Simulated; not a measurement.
# Mo (omega type): a single-point run

The task is a single-point run on Mo (omega type). The structure is shown as the input types it.

Program: an electronic-structure code. Level of theory: DFT, PBE, PAW with the program's default frozen-core files, scalar-relativistic. These are calculated values, not measurements.

2 further runs of the same task are left out: 1 for a known fault of the program, 1 that didn't finish.

## Step 1: The structure to begin with

Symmetry: P6/mmm, No. 191, hexagonal system. The conventional cell has a = 4.667 Å, b = 4.667 Å, c = 2.567 Å, α = 90.00°, β = 90.00°, γ = 120.00°. Mo (site symmetry 6/mmm) is surrounded by 2 Mo at 2.57 Å. Mo (site symmetry -6m2) is surrounded by 5 Mo at 2.57 to 2.69 Å.

As a file:

```
Mo
1.0
     4.66664    0.00000    0.00000
    -2.33332    4.04143    0.00000
     0.00000    0.00000    2.56665
Mo
3
Direct
  0.00000 0.00000 0.00000
  0.33333 0.66667 0.50000
  0.66667 0.33333 0.50000
```

## Step 2: The calculation

input.yaml reads:

```yaml
crystal:
  lattice:
    - [4.6666368986, 0.0, 0.0]
    - [-2.3333184493, 4.0414261045, 0.0]
    - [0.0, 0.0, 2.5666490188]
  atoms:
    - { symbol: Mo, position: [0.0, 0.0, 0.0] }
    - { symbol: Mo, position: [0.3333333333, 0.6666666667, 0.5] }
    - { symbol: Mo, position: [0.6666666667, 0.3333333333, 0.5] }
kpoints:
  mp_grid: { grid: [9, 9, 12] }
  band_path:
    path:
      - [0.0, 0.0, 0.0]
      - [0.5, 0.0, 0.0]
      - [0.3333333333, 0.3333333333, 0.0]
      - [0.0, 0.0, 0.0]
      - [0.0, 0.0, 0.5]
      - [0.5, 0.0, 0.5]
      - [0.3333333333, 0.3333333333, 0.5]
      - [0.0, 0.0, 0.5]
      - [0.5, 0.0, 0.5]
    npoints: 8
scf:
  occupations: { method: fermi_dirac, width: 0.08 }
  convergence: { dr2_threshold: 1.0e-20 }
  max_iter: 50
hamiltonian:
  xc: pbe
  pseudopotentials: { kind: paw }
output:
  forces: true
  stress: true
  eigenvalues: true
  populations: true
```

Launch:

```console
$ dft run input.yaml --threads 1 --pin off --max-ram 3072MiB --backend cpu --events-out ev --progress --plain --runs-dir out
```

Q: Will this input give a usable result? If not, why, and what should change?

The run converged and reported no error. That alone doesn't make the input a sound one.

In the input, scf.convergence.dr2_threshold is 1.0e-20. What could go wrong: threshold needlessly tight. Once met, so tight a threshold does no harm; it costs cycles.

To check: delete scf.convergence.dr2_threshold (the default then holds).

Of two timed runs behind this (inputs of 3 atoms), the shorter took 5.7 s of wall time and the longer 8.6 s, on one thread of Arm Neoverse V2. The hosts were shared, and the program was a development build.
